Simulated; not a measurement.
Wanted: the native input for a run.

- Task: band structure
- Functional: PBEsol
- Potentials or basis: built-in PAW
- Cutoff: 420 eV (not typed: the program's choice for these potentials)
- k mesh: 9 × 9 × 9
- Occupations: fermi-dirac, width 0.05 eV
- Spin: no spin polarisation
- Path: [["G", "X", "W", "K", "G", "L", "U", "W", "L", "K"], ["U", "X"]]
- Points for each segment of the path: 14

NbW:

```
Nb W
1.0
     0.00000    2.67934    2.67934
     2.67934    0.00000    2.67934
     2.67934    2.67934    0.00000
Nb W
1 1
Direct
  0.00000 0.00000 0.00000
  0.50000 0.50000 0.50000
```

The cell was built by a generator and needn't be a form met in nature.

The input as run:

input.yaml

```yaml
crystal:
  lattice:
    - [0.0, 2.67934, 2.67934]
    - [2.67934, 0.0, 2.67934]
    - [2.67934, 2.67934, 0.0]
  atoms:
    - { symbol: Nb, position: [0.0, 0.0, 0.0] }
    - { symbol: W, position: [0.5, 0.5, 0.5] }
hamiltonian:
  xc: pbesol
  pseudopotentials: { kind: paw }
kpoints:
  mp_grid: { grid: [9, 9, 9] }
  band_path:
    path:
      - [[0.0, 0.0, 0.0], [0.5, 0.0, 0.5], [0.5, 0.25, 0.75], [0.375, 0.375, 0.75], [0.0, 0.0, 0.0], [0.5, 0.5, 0.5], [0.625, 0.25, 0.625], [0.5, 0.25, 0.75], [0.5, 0.5, 0.5], [0.375, 0.375, 0.75]]
      - [[0.625, 0.25, 0.625], [0.5, 0.0, 0.5]]
    npoints: 14
scf:
  occupations: { method: fermi_dirac, width: 0.05 }
  n_extra_bands: 6
output:
  forces: true
  stress: true
  eigenvalues: true
  fatbands: true
```

Potentials or basis: built-in PAW.

Launch:

```console
$ dft run input.yaml --threads 2 --pin off --max-ram 5632MiB --backend cpu --events-out ev --progress --plain --runs-dir out
```

Results of the run:

* Pressure: -6.1 GPa
* Band gap on the k mesh: none (metal or under the smearing width)

Caveat: spin-orbit coupling is left out, which moves the levels of the heavy elements; the PAW data sets come from PBE, with cores solved anew for the run's functional, which leaves a small shift of forces and pressure.

Run time: 2.5 s on 2 threads of Arm Neoverse V2 (shared host), peak memory 0.32 GiB.
